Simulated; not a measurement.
# What DFT gives for RbH

```
CELL_PARAMETERS angstrom
0.00000 3.24553 3.24553
3.24553 0.00000 3.24553
3.24553 3.24553 0.00000
ATOMIC_POSITIONS crystal
Rb 0.00000 0.00000 0.00000
H 0.50000 0.50000 0.50000
```

Single point with PBE, no spin polarisation. Cutoff 420 eV, PAW datasets, 7×7×7 Γ-centred k mesh, gaussian filling (width 0.1169 eV).

What do density and ELF say about some of the short contacts?

Rb–H at 3.25 Å: least valence density 0.04 e/Å³ and ELF 0.06 there, a closed-shell (ionic or weak) contact. Both are smooth PAW fields, read partly inside the augmentation spheres.

What does the stress say?

The pressure is -1.6 GPa (compression positive), so with the atoms held at these fractions the cell would first shrink.

Is it stable against the elements?

-0.12 eV an atom against the elements' usual phases (free molecules for gases, crystals otherwise, with no correction for O₂ or N₂), so it is bound against them; other compounds may still compete. Relaxing would lower it.

Which element gives electrons and which takes them?

Bader charges in e: Rb +0.78, H -0.78. In the mean Rb gives up most and H takes most.

What is the band gap?

The gap is 2.92 eV, direct at the points sampled.

Origin: a known structure type with other elements, at an estimated volume, so it need not be a known compound. Caveats: the mesh misses a band edge that the path finds.

Timing: the run behind this (2 atoms in its input) took 6.7 s of wall time on one thread (processor not recorded). The program was a development build.
